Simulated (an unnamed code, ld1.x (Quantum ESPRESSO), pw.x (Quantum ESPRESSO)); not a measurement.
# From atom to crystal: TM potential for gold

* Element: Au (Z = 79)
* Generator: ld1.x (Quantum ESPRESSO) 7.5
* Type: norm-conserving Troullier–Martins (Kleinman–Bylander form)
* Functional: PBEsol
* Relativity: scalar-relativistic
* Frozen core: [Xe] 4f14
* Valence charge: 11
* Reference configuration: 5d10 6s0 6p0 (charge +1)
* Partial waves: 6p (bound, empty): rc 2.75 bohr; 5d (bound): rc 1.30 bohr; 5f channel at 0.05 Ry: rc 2.20 bohr; 6s (bound, empty): rc 1.90 bohr
* Local potential: the s channel
* Core correction: Bessel-smoothed model core inside 1.35 bohr

Atomic tests: cutoffs needed: 70 Ry and 90 Ry (the cutoffs (Ry, on a coarse ladder) from which the occupation-weighted sum of valence levels, in a spherical-Bessel basis at the reference potential, stays within 10 and 1 mRy of its value at 400 Ry); ghost test: no extra level below or beside the all-electron valence levels (p, d, f, s tested) (spherical-Bessel basis up to 400 Ry, 20 bohr box); largest excitation error: -1069 meV (all-electron minus pseudo) for 5d7 6s0 6p0, out of 7 test configurations.

Crystal test: bcc Au in pw.x 7.5, no spin, 14³ k-points, Fermi–Dirac smearing 0.01 Ry, cutoffs 110/440 Ry. The reference is all-electron LAPW (unnamed code) with the same functional, mesh and smearing; V0 and B0 come from Birch–Murnaghan fits to the pressures at five volumes. Errors are pseudo minus all-electron; Δ is the rms difference of the E(V) curves that follow from these fits, minima aligned, over ±6 % about the mean V0. Mesh and smearing are coarse, so the numbers serve the comparison and aren't converged zero-temperature values; the lattice is a test structure that the element need not adopt.

```tsv
V (Å³/atom)	P all-electron (GPa)	P pseudo (GPa)
16.197	10.12	11.37
16.623	4.57	5.79
17.049	-0.10	1.08
17.475	-4.04	-2.90
17.901	-7.35	-6.24
```

All-electron: a0 = 3.242 Å (V0 = 17.04 Å³/atom), B0 = 172.0 GPa.

Pseudopotential: mean pressure error (GPa): +1.18; a0 (Å): 3.250; a0 error (%): +0.23; B0 error (%): -3.1; Δ (meV/atom): 4.4.

Question: At the middle volume, how do free energy and pressure move when the wave cutoff is lowered (ecutrho kept at four times it)?

Answer:

| cutoff (Ry) | shift of F (meV/atom) | shift of P (GPa) |
| --- | --- | --- |
| 50 | +190.4 | -0.19 |
| 66 | +89.6 | -3.23 |
| 88 | +4.3 | -0.44 |

The run at the middle volume (104 k-points, 7 iterations) took about 34 s on one core of a shared host (Neoverse-V1, 32 threads, 247 GiB, load 22).
